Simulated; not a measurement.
A band-structure calculation of BaTi2PbO6 on the sites of tetragonal BaTiO3 with the program, at the level PBE. The geometry is the r2SCAN minimum.

```yaml
crystal:
  lattice:
    - [3.9290549812, 0.0, 0.0]
    - [0.0, 7.8465807027, 0.0]
    - [0.0, 0.0, 4.2081943577]
  atoms:
    - { symbol: Ba, position: [0.5, 0.0, 0.4112833178] }
    - { symbol: Ti, position: [0.0, 0.7482230369, 0.8885630958] }
    - { symbol: O, position: [0.5, 0.7467017763, 0.9556046519] }
    - { symbol: O, position: [0.0, 0.0, 0.9388072091] }
    - { symbol: O, position: [0.0, 0.749219127, 0.4659793247] }
    - { symbol: Pb, position: [0.5, 0.5, 0.336742563] }
    - { symbol: Ti, position: [0.0, 0.2517769631, 0.8885630958] }
    - { symbol: O, position: [0.5, 0.2532982237, 0.9556046519] }
    - { symbol: O, position: [0.0, 0.5, 0.9728787852] }
    - { symbol: O, position: [0.0, 0.250780873, 0.4659793247] }
kpoints:
  mp_grid: { grid: [6, 4, 6] }
  band_path:
    path:
      - [[0.0, 0.0, 0.0], [0.5, -9.655663046463e-19, 5.176269120387e-18], [0.5, 0.5, 5.176269120387e-18], [-1.375844329001e-35, 0.5, -2.327472895773e-33], [0.0, 0.0, 0.0], [-1.590030768338e-36, 2.862334393376e-49, 0.5], [0.5, -9.655663046463e-19, 0.5], [0.5, 0.5, 0.5], [2.4362698579e-34, 0.5, 0.5], [-1.590030768338e-36, 2.862334393376e-49, 0.5]]
      - [[0.5, -9.655663046463e-19, 5.176269120387e-18], [0.5, -9.655663046463e-19, 0.5]]
      - [[-1.375844329001e-35, 0.5, -2.327472895773e-33], [2.4362698579e-34, 0.5, 0.5]]
      - [[0.5, 0.5, 5.176269120387e-18], [0.5, 0.5, 0.5]]
    npoints: 10
hamiltonian:
  xc: pbe
scf:
  occupations: { method: fermi_dirac, width: 0.02 }
  n_extra_bands: 6
output:
  forces: true
  stress: true
  eigenvalues: true
  write_density: true
  write_potential: true
  elf: true
  volumetric_format: npy
```

In the abridged output below, numbers in square brackets stand for lines, or ends of lines, that were taken out.
```
scf.n_extra_bands = 6 over 42 filled bands (N_el = 84.0): the run solves 48 bands
Pseudopotential: Ba, paw, valence charge 10, recommended cutoff 420 eV (normal)
Pseudopotential: Ti, paw, valence charge 12, recommended cutoff 420 eV (normal)
Pseudopotential: O, paw, valence charge 6, recommended cutoff 420 eV (normal)
Pseudopotential: Pb, paw, valence charge 14, recommended cutoff 420 eV (normal)
Functional definition: PBE
Crystal: 10 atoms, lattice volume = 129.737 Å³
[1]
[2]
NSCF: frozen V_eff on 124 k-points
SCF converged after 7 iterations
Free energy (F): -26272.066808 eV
[3]
--- Forces (eV/Å), atoms counted from 1 ---
[4]
--- Stress (GPa, compression-positive) ---
[5]
--- Band table (eV; the first three rows and the last of 48) ---
[6]
```

The rows of the band table are 0: (0, 0, 0) = Γ, 1: (0, 0, 1/6), 2: (0, 0, 1/3), 47: (-1/2, -1/2, -1/2) = R.

Question: What stood in the gaps? They hold the Fermi energy and the band table, the stress, the forces, the symmetry found, cutoff and plane waves at Γ.

Answer:
```
[1]
Basis set: ecut = 420 eV, 2541 PW (Γ)
[2]
Symmetry: 4 space group operations
Space group: Pmm2 (ITA 25)
[3]
Fermi energy:    10.983025 eV
[4]
  atom   1  Ba      0.00000      0.00000    -0.02655
  atom   2  Ti      0.00000      0.00739      0.08992
  atom   3  O       0.00000      0.07143    -0.00146
  atom   4  O       0.00000      0.00000      0.04822
  atom   5  O       0.00000      0.03745    -0.15829
  atom   6  Pb      0.00000      0.00000      0.16886
  atom   7  Ti      0.00000    -0.00739      0.08992
  atom   8  O       0.00000    -0.07143    -0.00146
  atom   9  O       0.00000      0.00000    -0.05088
  atom  10  O       0.00000    -0.03745    -0.15829
[5]
        3.660054       0.000000       0.000000
        0.000000       3.621860       0.000000
        0.000000       0.000000       3.889799
  P = ⅓ Tr σ = 3.7239 GPa (37.239 kbar)
[6]
  k-point 0: bands = […, 8.5657, 8.6048, 8.7330, 9.1450, 9.1769, 9.2471, 12.0378, 12.9225, 12.9535, 13.0584, …]
  k-point 1: bands = […, 8.4426, 8.4427, 8.6006, 9.1754, 9.1999, 9.5665, 12.0467, 13.1442, 13.1633, 13.2501, …]
  k-point 2: bands = […, 8.2973, 8.3658, 9.1528, 9.1745, 9.2661, 9.7517, 12.0653, 13.5369, 13.5878, 13.6208, …]
  k-point 47: bands = […, 8.8800, 9.2054, 9.2588, 9.4648, 9.5057, 9.5280, 13.5179, 13.6281, 13.6656, 13.8586, …]
```
The trailing digits, and the zero of the energies, depend on the potentials and thresholds.

Run as `dft run input.yaml --threads 2 --pin off --max-ram 29491MiB --backend cpu --events-out ev --progress --plain --runs-dir out`.

Question: What wall time did it need on 2 threads of AMD EPYC 7R13 Processor (Zen 3), with other jobs on the host, and how much host memory at the peak?

Answer: About 29 s, with a peak of 0.91 GiB.

All values are calculated for a non-magnetic cell, which may be hypothetical.

Spin-orbit coupling is left out; in compounds of Pb, Bi, Tl or Hg it can lower a gap by up to about 1 eV, split its edges or invert the bands.
